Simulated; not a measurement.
The elements of this relaxed trial crystal are hidden behind letters.

```
lattice vectors (Å)
  -3.5203    3.5203    3.5203
   3.5203   -3.5203    3.5203
   3.5203    3.5203   -3.5203
fractional positions
X 0.0000 0.5000 0.5000
X 0.5000 0.5000 0.0000
X 0.5000 0.0000 0.5000
X 0.0000 0.0000 0.5000
X 0.0000 0.5000 0.0000
X 0.5000 0.0000 0.0000
X 0.5000 0.5000 0.5000
Z 0.0000 0.0000 0.0000
```

These are results of DFT PBE, scalar-relativistic, plane waves, PAW, not measurements. Cutoff 420 eV, Γ-centred 6×6×6 mesh (8-atom cell), Gaussian smearing of 0.10 eV, no spin polarisation.

```
Space group                              : Im-3m (No. 229)
Conventional cell                        : a = 7.041 Å
Volume per atom                          : 21.81 Å³
Density                                  : 6.77 g/cm³
Formation energy                         : −0.07 eV/atom
Gap on the 6×6×6 mesh of the 8-atom cell : 0 eV (a metal)
```

Energies are uncorrected and count from the elements' standard states at the same level.

**Question.** X is a d-block element of period 5 and Z is a p-block element of period 4. Which elements are they?

**Answer.** X = Zr, Z = Ge, so the formula is Zr7Ge. Density times volume gives a mean mass of 6.77 × 21.81/1.6605 = 88.9 u per atom, and this set has 88.9 u. Among the elements that the hints allow, noble gases aside, only these give it. Around Zr on a site of symmetry 4/mmm lie 8 Zr at 3.05 Å, 2 Ge at 3.52 Å and 4 Zr at 3.52 Å; around Zr on a site of symmetry -3m lie 2 Ge at 3.05 Å, 6 Zr at 3.05 Å and 6 Zr at 3.52 Å; Ge has 8 Zr at 3.05 Å and 6 Zr at 3.52 Å.

The cell is a metal run without spin; a magnetic state may lie lower. Symmetry constrained the relaxation, so the result can be a saddle point. Another cell of the same search, in P2/m, lies 100 meV/atom lower, so this cell isn't the stable form at this level.

Wall-clock times, where recorded: PBE single point (8 atoms), 29 s on one thread; PBE cell relaxation (3 runs, 8 to 16 atoms), 28 s to 3.5 min each on 1 to 4 threads. They ran on Arm Neoverse V1. Launch command of the longest: `dft run input.yaml --threads 4 --pin off --max-ram 10240MiB --backend cpu --events-out ev --progress --plain --runs-dir out`. Each time covers all that its run computed. The hosts were shared with other jobs. The program was a development build.
